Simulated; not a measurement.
# CsCdF$_{3}$, a known structure type with other elements, at an estimated volume

```xyz
5
Lattice="4.5520 0.0000 0.0000 0.0000 4.5520 0.0000 0.0000 0.0000 4.5520" Properties=species:S:1:pos:R:3 pbc="T T T"
Cs    0.0000    0.0000    0.0000
Cd    2.2760    2.2760    2.2760
F     0.0000    2.2760    2.2760
F     2.2760    0.0000    2.2760
F     2.2760    2.2760    0.0000
```

Single point with r2SCAN, no spin polarisation. Cutoff 500 eV, PAW datasets, 6×6×6 Γ-centred k mesh, cold filling (width 0.0119 eV).

Problem. What do density and ELF say about some of the short contacts?

Solution. Cd–F at 2.28 Å: least valence density 0.34 e/Å³ and ELF 0.08 there. Cs–F at 3.22 Å: least valence density 0.07 e/Å³ and ELF 0.02 there, a closed-shell (ionic or weak) contact. Both are smooth PAW fields, read partly inside the augmentation spheres.

Problem. Which orbitals make up the band edges?

Solution. Within 0.7 eV of the edges, the states project mainly on F p (81 %) and Cd d (18 %) below the gap and on Cd s (50 %), Cs s (28 %) and F s (12 %) above it.

Problem. Are the atoms at rest?

Solution. The forces vanish by the symmetry of the sites.

Problem. Metal or insulator? Give the gap.

Solution. The gap is 4.03 eV, indirect (the least direct gap found is 5.03 eV).

Problem. How is the charge shared?

Solution. Bader charges in e: Cs +0.92, Cd +1.50, F -0.80. In the mean Cd gives up most and F takes most.

Origin: a known structure type with other elements, at an estimated volume, so it need not be a known compound.

The run behind this (5 atoms in its input) needed 43 s of wall time on one thread of Arm Neoverse V2, with a peak memory of 0.64 GiB. The command was `dft run input.yaml --threads 1 --pin off --max-ram 2560MiB --backend cpu --events-out ev --progress --plain --runs-dir out`. The host was shared, and the program was a development build.
